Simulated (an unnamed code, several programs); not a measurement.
BeSiSb2, ordered on the wurtzite lattice (P3m1) with 4 atoms a cell, relaxed with r2SCAN in the unnamed code (plane waves, PAW): it is trigonal, P3m1 (No. 156); a = 4.095 Å, c = 6.778 Å in the conventional setting, 24.61 Å³ an atom. Be has 4 Sb at 2.42–2.53 Å; Si has 4 Sb at 2.55–2.63 Å; Sb has 1 Be at 2.53 Å and 3 Si at 2.63 Å; Sb has 3 Be at 2.42 Å and 1 Si at 2.55 Å. The cell was then scaled with its shape and fractional coordinates held, which makes it stiffer than a relaxed compression. Spin-unpolarised throughout. Whether this structure exists isn't addressed.

```csv
V (Å³/atom),E (meV/atom)
23.130,19.07
23.869,4.48
24.607,0.00
26.083,15.19
```

Task: Pass a cubic E = c₀ + c₁u + c₂u² + c₃u³, with u = V − 24.422 Å³, through these points.

Result: c₀ = 0.26, c₁ = -2.900, c₂ = 8.208, c₃ = -0.6322 (meV and Å³).

Task: Where is the minimum, and what bulk modulus follows?

Result: dE/du = 0 at u = +0.180, so V₀ = 24.60 Å³. B = V₀ d²E/dV² = 24.60 × (2c₂ + 6c₃u) = 24.60 × 15.731 = 387 meV/Å³, and 1 meV/Å³ is 0.16022 GPa: 62 GPa. A third-order Birch-Murnaghan fit to all five points gives 24.61 Å³ and 61 GPa.

Task: Predict the energy and the pressure at the withheld volume, 25.345 Å³.

Result: With u = +0.923: E ≈ 4.08 meV and P = −dE/dV ≈ -1.70 GPa. The run gives 3.96 meV and, from its stress, -1.68 GPa.

Run times: 5 of the runs behind this (r2SCAN single point; inputs of 4 atoms) needed 5.7 to 7.1 s of wall time each (median 6.5 s), on 2 threads of Arm Neoverse V2. Launch command: `dft run input.yaml --threads 2 --pin off --max-ram 2764MiB --backend cpu --events-out ev --progress --plain --runs-dir out`. The hosts were shared, and the unnamed code was a development build.
